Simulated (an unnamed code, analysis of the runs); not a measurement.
# A defect in a wire: Al wire along [110], 5 atoms a period, Ag in place of one Al, part 4 of 5

Wanted: the relaxed defect and the transmission past it, beside the channels of the perfect wire.

unnamed code; DFT PBE, plane waves, PAW; relaxation of a wire's period (the session's first sound run).

So far, conductance of the lead as this run defines it (G₀): step 3 (the perfect wire) 6.54.

## 5. Transmission between the leads

This step: DFT PBE, plane waves, PAW; transmission of a junction in a wire (unnamed code).

The cell is now read as a scatterer between two semi-infinite leads, named by two sites one period apart. The scattering states in its self-consistent potential are matched to the leads' states at each energy. One point across is taken, as for a wire in vacuum.

The input, input.yaml:

```yaml
crystal:
  lattice:
    - [10.84, 0.0, 0.0]
    - [0.0, 11.085, 0.0]
    - [0.0, 0.0, 23.1290728532]
  atoms:
    - { symbol: Al, position: [0.511281645, 0.425366948, 0.0] }
    - { symbol: Al, position: [0.301017347, 0.511561282, 0.055555556] }
    - { symbol: Al, position: [0.72529034, 0.352338964, 0.055555556] }
    - { symbol: Al, position: [0.683834267, 0.59695371, 0.055555556] }
    - { symbol: Al, position: [0.464923265, 0.67822164, 0.0] }
    - { symbol: Al, position: [0.511281645, 0.425366948, 0.111111111] }
    - { symbol: Al, position: [0.301017347, 0.511561282, 0.166666667] }
    - { symbol: Al, position: [0.72529034, 0.352338964, 0.166666667] }
    - { symbol: Al, position: [0.683834267, 0.59695371, 0.166666667] }
    - { symbol: Al, position: [0.464923265, 0.67822164, 0.111111111] }
    - { symbol: Al, position: [0.511281645, 0.425366948, 0.222222222] }
    - { symbol: Al, position: [0.301017347, 0.511561282, 0.277777778] }
    - { symbol: Al, position: [0.72529034, 0.352338964, 0.277777778] }
    - { symbol: Al, position: [0.683834267, 0.59695371, 0.277777778] }
    - { symbol: Al, position: [0.464923265, 0.67822164, 0.222222222] }
    - { symbol: Al, position: [0.508044, 0.4274415268, 0.3334397311] }
    - { symbol: Al, position: [0.2899935033, 0.5157122553, 0.388455536] }
    - { symbol: Al, position: [0.7134343101, 0.3432703824, 0.3890054161] }
    - { symbol: Al, position: [0.6720973215, 0.5892180215, 0.3892894272] }
    - { symbol: Al, position: [0.4642787847, 0.6790189844, 0.33284275] }
    - { symbol: Al, position: [0.4860020125, 0.4075083142, 0.4440879427] }
    - { symbol: Al, position: [0.2814040724, 0.5046921612, 0.5000707734] }
    - { symbol: Al, position: [0.7025176742, 0.3376233511, 0.4998788727] }
    - { symbol: Ag, position: [0.6439005239, 0.5853899298, 0.4999137297] }
    - { symbol: Al, position: [0.4484438232, 0.6758419614, 0.4435044891] }
    - { symbol: Al, position: [0.4872372707, 0.4073542823, 0.5559519864] }
    - { symbol: Al, position: [0.2918747806, 0.5134115238, 0.6116425429] }
    - { symbol: Al, position: [0.7160760914, 0.3431297373, 0.6107824477] }
    - { symbol: Al, position: [0.6730409108, 0.5886193095, 0.6105404968] }
    - { symbol: Al, position: [0.4484215476, 0.6755546057, 0.556218461] }
    - { symbol: Al, position: [0.511281645, 0.425366948, 0.666666667] }
    - { symbol: Al, position: [0.301017347, 0.511561282, 0.722222222] }
    - { symbol: Al, position: [0.72529034, 0.352338964, 0.722222222] }
    - { symbol: Al, position: [0.683834267, 0.59695371, 0.722222222] }
    - { symbol: Al, position: [0.464923265, 0.67822164, 0.666666667] }
    - { symbol: Al, position: [0.511281645, 0.425366948, 0.777777778] }
    - { symbol: Al, position: [0.301017347, 0.511561282, 0.833333333] }
    - { symbol: Al, position: [0.72529034, 0.352338964, 0.833333333] }
    - { symbol: Al, position: [0.683834267, 0.59695371, 0.833333333] }
    - { symbol: Al, position: [0.464923265, 0.67822164, 0.777777778] }
    - { symbol: Al, position: [0.511281645, 0.425366948, 0.888888889] }
    - { symbol: Al, position: [0.301017347, 0.511561282, 0.944444444] }
    - { symbol: Al, position: [0.72529034, 0.352338964, 0.944444444] }
    - { symbol: Al, position: [0.683834267, 0.59695371, 0.944444444] }
    - { symbol: Al, position: [0.464923265, 0.67822164, 0.888888889] }
kpoints:
  mp_grid: { grid: [1, 1, 4] }
scf:
  occupations: { method: fermi_dirac, width: 0.05 }
hamiltonian:
  xc: pbe
output:
  transmission:
    e_range: [-1.26, 1.26]
    de: 0.035
    kmesh: [1, 1]
    reduced_basis: true
    leads: [[40, 0]]
  dos: { projected: true, e_range: [-4, 3] }
  write_potential: true
  write_density: true
  volumetric_format: npy
  elf: true
basis:
  ecutwfc: "350 eV"
```

The run is started by

```
$ dft run input.yaml --threads 4 --pin off --max-ram 16384MiB --backend cpu --events-out ev --progress --plain --runs-dir out
```

Numbers of over 12 decimals in the logs are rounded to 6 here.

Output:

```text
[...]
Crystal: 45 atoms, lattice volume = 2779.222 Å³
Basis set: ecut = 350 eV, 41303 PW (Γ)
Bands: 121, of which v1, the nominal top of the filled ones, is band 76 counted from 1 (75 counted from 0)
Symmetry: 1 space group operations
[...]
k-points: 3 of 4 (time reversal used)
[...]
SCF iter   1: F=—  HF=-31211.915205 eV  |F-HF|=—  |Δ(HF+E_count)|=         —  Δρ=1.95e-3  dr2=6.53e-1  ethr=1.77e-3  ⟨swp⟩=9.0  Hψ=2047  notcnv=0  defer=53
[...]
SCF iter   8: F=-31211.882239 eV  HF=-31211.882239 eV  |F-HF|=2.03e-8  |Δ(HF+E_count)|=   3.32e-8  Δρ=1.50e-6  dr2=8.95e-8  ethr=6.62e-11  ⟨swp⟩=23.7  Hψ=2560  notcnv=0
SCF 1 converged in 8 iterations: F = -31211.882239 eV  dr2 = 8.95e-8
[...]
transmission: 27 of 162 steps passed
transmission: 54 of 162 steps passed
[...]
transmission: 162 of 162 steps passed
WARN: The output density's exchange-correlation potential varies sharply where the density is thin. Do not read a vacuum level from v_tot or v_xc, or from such a field of the output density. On a cell that repeats whose density bears no net charge and no dipole along the vacuum's axis use v_es (v_loc + v_h of the components); under efield.dipole_correction with no amplitude use v_es + v_field, which holds any externa [...]
SCF converged after 8 iterations
Free energy (F): -31211.882239 eV
[...]
Internal energy: -31211.695774 eV  (E = F + TS)
E sigma→0 (E₀):  -31211.789006 eV
Entropy (-TS):   -0.186464 eV (-4.144 meV/atom)
Fermi energy:    -0.808437 eV
[...]
--- Band table (eV) ---
  k-point 0: bands = [... 72 lower, -1.0060, -0.9467, -0.8828, -0.8061, -0.7227, -0.7158, -0.5267, -0.5070, ... 41 higher]
  k-point 1: bands = [... 72 lower, -1.0905, -1.0162, -0.8755, -0.7987, -0.7854, -0.6295, -0.5007, -0.4097, ... 41 higher]
  k-point 2: bands = [... 72 lower, -1.1329, -1.0836, -1.0488, -0.7366, -0.6489, -0.4337, -0.3735, -0.3663, ... 41 higher]
--- Transmission ---
  basis      : 877 plane waves across, 27 finite elements along
  points     : 1, standing for a mesh of 1 x 1
[...]
crystal 0  : Al5, at the sites [40, 0], period 2.5699 Å, over 15.42 Å; its Hamiltonian steps by up to 22.2 meV
[...]
filled         : 4.1 meV over the level at which it is neutral
    channels       : 7.000000e0 a spin
[...]
junction   : crystal 0 to crystal 0, 0.64 to 21.20 Å
    transmission   : 5.117757e0 a spin
    error estimate : 1.030732e-3 a spin from the reduction of the transverse basis, at the most 8.811771e-3 at 1.085000 eV
    conductance    : 3.0164e14 S/m² at 300 K (3.0230e14 on every other energy)
    error estimate : 0.2 % from the energy spacing and 0.0 % from band edges of the leads and from resonances (wavevectors taken as independent; lower de), 0.1 % from the reduction of the transverse basis, 39.1 % from the steps of its leads' Hamiltonians or their offsets (lay more layers), 0.0 % from the distance to neutral
    resistance     : 9.6433e-4 Ω µm² beyond half of each lead's own
```

Elapsed: 4.7 min, on 4 threads of Arm Neoverse V1, shared host; peak memory 3.1 GiB.

This step gave:

```yaml
energy_at_zero_smearing: -31211.7890 eV
transmission_at_the_energy_nearest_the_fermi_level_one_spin: 5.118
step_of_the_lead_s_hamiltonian: 22.2 meV
conductance_of_the_junction: 4.678 G₀
```

Table of transmission, one spin by energy, zero at the Fermi level:

energy (eV), transmission, one spin and a bar from the least value:
```
    -1.26       3.16 ########
    -1.19       2.51 ##
    -1.12       3.10 ########
    -1.05       3.26 #########
    -0.98       3.34 ##########
    -0.91       3.34 ##########
    -0.84       3.22 #########
    -0.77       3.61 #############
    -0.70       4.33 #####################
    -0.63       3.93 ################
    -0.59       3.63 #############
    -0.53       3.20 #########
    -0.46       3.12 ########
    -0.39       3.23 #########
    -0.32       3.36 ##########
    -0.24       3.47 ############
    -0.17       3.57 #############
    -0.10       2.37 
    -0.04       5.02 ############################
     0.00       5.12 #############################
     0.04       4.89 ###########################
     0.10       4.00 #################
     0.17       4.07 ##################
     0.24       4.06 ##################
     0.32       3.97 #################
     0.39       3.73 ##############
     0.42       4.48 ######################
     0.46       2.37 
     0.53       2.94 ######
     0.59       3.80 ###############
     0.63       3.99 #################
     0.70       4.26 ####################
     0.77       4.51 #######################
     0.84       4.75 #########################
     0.91       4.10 ##################
     0.98       3.72 ##############
     1.05       2.55 ##
     1.12       4.56 #######################
     1.19       5.18 ##############################
     1.23       5.22 ##############################
     1.26       2.77 ####
```

Open channels of the lead, one spin against energy, zero at the Fermi level:

| energy (eV) | open channels of the lead, one spin |
| --- | --- |
| -1.190 | 4 |
| -1.085 | 4 |
| -1.015 | 4 |
| -0.910 | 4 |
| -0.805 | 4 |
| -0.700 | 6 |
| -0.595 | 4 |
| -0.490 | 5 |
| -0.385 | 5 |
| -0.315 | 5 |
| -0.210 | 5 |
| -0.105 | 3 |
| 0.000 | 7 |
| 0.105 | 5 |
| 0.210 | 5 |
| 0.315 | 5 |
| 0.385 | 5 |
| 0.490 | 3 |
| 0.595 | 5 |
| 0.700 | 5 |
| 0.805 | 4 |
| 0.910 | 5 |
| 1.015 | 6 |
| 1.085 | 4 |
| 1.190 | 6 |

Projected DOS an atom over height of the atomic layer and energy from the Fermi level.  broadened by a Gaussian of 0.15 eV, since few k-points sample the long cell.

Values in states/eV, 12 rows by 16 columns, each cell a mean:
```
0.427 0.472 0.440 0.450 0.463 0.422 0.486 0.455 0.473 0.463 0.476 0.436 0.459 0.454 0.435 0.478
0.364 0.404 0.384 0.403 0.395 0.381 0.411 0.444 0.414 0.440 0.405 0.386 0.395 0.406 0.380 0.409
0.363 0.438 0.395 0.424 0.391 0.396 0.496 0.466 0.404 0.470 0.479 0.402 0.382 0.442 0.379 0.450
0.430 0.510 0.454 0.469 0.502 0.454 0.537 0.416 0.416 0.433 0.518 0.474 0.484 0.479 0.445 0.523
0.477 0.545 0.484 0.497 0.492 0.439 0.494 0.436 0.373 0.453 0.479 0.461 0.476 0.516 0.469 0.559
0.436 0.508 0.476 0.523 0.527 0.482 0.524 0.456 0.379 0.470 0.511 0.495 0.513 0.534 0.461 0.520
0.426 0.492 0.454 0.455 0.435 0.449 0.504 0.479 0.445 0.483 0.496 0.449 0.433 0.460 0.449 0.498
0.526 0.489 0.486 0.485 0.508 0.524 0.543 0.535 0.452 0.535 0.540 0.521 0.507 0.482 0.487 0.488
0.439 0.401 0.439 0.428 0.426 0.410 0.371 0.404 0.332 0.396 0.377 0.407 0.435 0.420 0.447 0.393
0.271 0.277 0.273 0.280 0.272 0.266 0.302 0.325 0.331 0.324 0.296 0.268 0.271 0.283 0.271 0.279
0.264 0.296 0.283 0.289 0.276 0.285 0.332 0.321 0.347 0.323 0.326 0.286 0.273 0.294 0.278 0.299
0.304 0.341 0.292 0.298 0.334 0.333 0.368 0.313 0.391 0.322 0.361 0.341 0.325 0.302 0.289 0.350
```
Columns: height of the atomic layer (Å) from 0 to 21.8; rows upwards: energy from the Fermi level (eV) from -3.98 to 1.47.

Electrostatic potential energy in the ca plane at fractional y = 0.585, with atoms of Al and Ag within 0.2 Å of it. With pseudopotentials it is smooth inside the atoms' cores, unlike the true potential.

Values in eV, 13 rows by 16 columns, each cell a mean:
```
  3   3   3   3   3   3   3   3   3   3   3   3   3   3   3   3
  3   3   3   3   3   3   3   3   3   3   3   3   3   3   3   3
 -3   1  -1  -2   2  -1   1   2   2   2  -1   1   0  -3   1  -2
-14  -9 -12 -14  -5 -14  -8  -7 -11  -4 -14 -10 -10 -14  -6 -14
-14  -9 -12 -14  -7 -13 -11 -15 -19  -8 -13 -11 -10 -14  -6 -14
 -3  -1  -2  -3  -1  -6  -2  -8 -12  -2  -5  -3  -2  -3  -1  -3
  0  -4  -2  -1  -5   0  -4  -3  -1  -5   0  -3  -3   0  -5  -1
 -1  -3  -2  -2  -4  -1  -4  -3  -1  -5  -2  -3  -3  -1  -4  -2
-10  -3  -6  -8  -2 -10  -4  -3  -5  -2  -9  -4  -4 -10  -2  -9
-10  -2  -5  -8  -2 -12  -4  -4  -8  -1 -10  -5  -3  -9  -1  -8
  0   2   1   1   2  -1   1   1   0   2   0   1   2   1   2   1
  3   3   3   3   3   3   3   3   3   3   3   3   3   3   3   3
  3   3   3   3   3   3   3   3   3   3   3   3   3   3   3   3
```
Columns run along c (16.0 Å, from fractional 0.15 to 0.85 of the cell; values clipped at the 3rd and 97th percentile), rows up along a (10.8 Å). Atoms in or near the plane, at fractional coordinates: Al at (0.17, 0.68), Al at (0.28, 0.68), Al at (0.39, 0.67), Ag at (0.50, 0.64), Al at (0.61, 0.67), Al at (0.72, 0.68), Al at (0.83, 0.68).

ELF in the ca plane at fractional y = 0.585, with atoms of Al and Ag within 0.2 Å of it. It is the smooth field of the valence electrons, not physical close to the nuclei.

Ten even steps from '0' (0.00) to '9' (0.82), each cell a mean:
```
00000000000000000000000000000000000000000000
00000000000000000000000000000000000000000000
22221112322111222210000000122222112232211223
66654446665444566532111112346665445666544566
89887788998778898753221223579988778998877889
87899998789999999974222224799999999878999987
22279982227999424884344434784248998322799832
14159951415996152573478743762515996141599614
21268862126886111663589853662116886212688621
65567776556777545763367633675457776545777654
54567765456777655664333334665567776545677654
43467764345776544565432345654456775434677643
44467764445676544555543455554456665444677644
55567766566666556666655556666556666656677655
77777777777766677777666667777766677777777777
77777777777777778877777777788777777777777777
75688887568888657887776777887668888656888875
87799997679999767988876788887679999767999987
88888888889999989998988898898889999888888888
87777777777788888877888887788888877777777777
55544445555556666555677765556666555555444455
22211111222223333222344432222332222221111122
00000000000000000000011100000000000000000000
00000000000000000000000000000000000000000000
```
Columns run along c (16.0 Å, from fractional 0.15 to 0.85 of the cell), rows up along a (10.8 Å). Atoms in or near the plane, at fractional coordinates: Al at (0.17, 0.68), Al at (0.28, 0.68), Al at (0.39, 0.67), Ag at (0.50, 0.64), Al at (0.61, 0.67), Al at (0.72, 0.68), Al at (0.83, 0.68).

Valence density in the ca plane at fractional y = 0.585, with atoms of Al and Ag within 0.2 Å of it. It is the smooth field of the valence electrons, not physical close to the nuclei.

Ten steps, logarithmic in the rise over the least value, from '0' (0 e/Å³) to '9' (18 e/Å³), each cell a mean:
```
00000000000000000000000000000000000000000000
00000000000000000000000000000000000000000000
00000000000000000000000000000000000000000000
00000000000000000000000000000000000000000000
00000000000000000000000000000000000000000000
11111111111111111100111110011111111111111111
10111111011111111111245421111111111101111110
00011110001111100122589852210001111100111110
11111111111111101122699962211011111111111111
11111111111111111112478742111111111111111111
11111111111111111111233321111111111111111111
11111111111111111111111111111111111111111111
11111111111111111111111111111111111111111111
11111111111111111111111111111111111111111111
11111111111111111111111111111111111111111111
11111111111111111111111111111111111111111111
11111111111111111111111111111111111111111111
11111111111111111111111111111111111111111111
01000000110001111111111111011111000010000001
00000000000000000000000000000000000000000000
00000000000000000000000000000000000000000000
00000000000000000000000000000000000000000000
00000000000000000000000000000000000000000000
00000000000000000000000000000000000000000000
```
Columns run along c (16.0 Å, from fractional 0.15 to 0.85 of the cell), rows up along a (10.8 Å). Atoms in or near the plane, at fractional coordinates: Al at (0.17, 0.68), Al at (0.28, 0.68), Al at (0.39, 0.67), Ag at (0.50, 0.64), Al at (0.61, 0.67), Al at (0.72, 0.68), Al at (0.83, 0.68).

By hand: the program gives 3.0164 × 10^14 S/m² over the cell's cross-section of 120.16 Å² = 1.202 × 10^-18 m², so one cell conducts 3.625 × 10^-4 S. Divided by G0 = 2e²/h = 7.748 × 10^-5 S this is 4.68 G0, a resistance of 2.76 kΩ.

The conductance is 4.68 G₀, with 7 channels a spin open in the lead. The lead's Hamiltonian steps by 22.2 meV, which the program lets pass, though it counts in the error estimate. The largest term of the program's error estimate is 39 %.

## 6. Conductance and thermopower from T(E)

This step: Landauer integrals over the computed T(E), interpolated linearly between its energies (analysis of the runs above).

Conductance and thermopower are moments of T(E) over the thermal window; sliding the window along E stands for a gate that leaves T(E) rigid.

Numbers from this step:

```
conductance at 300 K, interpolated from T(E) : 4.688 G₀
thermopower at 300 K                         : -1.450 μV/K
Lorenz number over L0                        : 0.8421
```

T(E) held rigid; rough near sharp steps of T(E). Table of conductance at 300 K by shift of the leads' level:

| shift of the leads' level (eV) | conductance at 300 K (G₀) |
| --- | --- |
| -0.900 | 3.31 |
| -0.850 | 3.28 |
| -0.800 | 3.42 |
| -0.700 | 4.13 |
| -0.650 | 4.03 |
| -0.600 | 3.71 |
| -0.550 | 3.41 |
| -0.450 | 3.17 |
| -0.400 | 3.21 |
| -0.350 | 3.29 |
| -0.300 | 3.38 |
| -0.200 | 3.49 |
| -0.150 | 3.41 |
| -0.100 | 3.49 |
| -0.050 | 4.25 |
| 0.050 | 4.37 |
| 0.100 | 4.05 |
| 0.150 | 4.04 |
| 0.200 | 4.06 |
| 0.300 | 3.97 |
| 0.350 | 3.88 |
| 0.400 | 3.71 |
| 0.450 | 3.11 |
| 0.550 | 3.26 |
| 0.600 | 3.73 |
| 0.650 | 4.04 |
| 0.700 | 4.23 |
| 0.800 | 4.24 |
| 0.850 | 4.25 |
| 0.900 | 4.13 |

T(E) held rigid; rough near sharp steps of T(E). Table of thermopower at 300 K by shift of the leads' level:

| shift of the leads' level (eV) | thermopower at 300 K (μV/K) |
| --- | --- |
| -0.900 | 0.946 |
| -0.850 | -1.67 |
| -0.800 | -12.1 |
| -0.700 | -3.28 |
| -0.650 | 7.82 |
| -0.600 | 12.2 |
| -0.550 | 10.7 |
| -0.450 | -0.00553 |
| -0.400 | -2.95 |
| -0.350 | -3.71 |
| -0.300 | -3.42 |
| -0.200 | 0.287 |
| -0.150 | 1.72 |
| -0.100 | -17.8 |
| -0.050 | -22.4 |
| 0.050 | 12.1 |
| 0.100 | 4.84 |
| 0.150 | -0.0998 |
| 0.200 | 0.291 |
| 0.300 | 2.97 |
| 0.350 | 4.74 |
| 0.400 | 13.7 |
| 0.450 | 24.6 |
| 0.550 | -21.1 |
| 0.600 | -14.8 |
| 0.650 | -8.81 |
| 0.700 | -4.78 |
| 0.800 | 0.707 |
| 0.850 | 1.99 |
| 0.900 | 5.62 |

[end of part 4 of 5]

[Logs are printed without paths, hosts, clocks, repeated set-up lines and the standing remarks that a program may print on its own settings, such as how far it seeks lower states.]

[Hosts, paths, dates, database ids (printed as entryN), source tags and the programs' standing remarks are cut or masked in the printed files.]
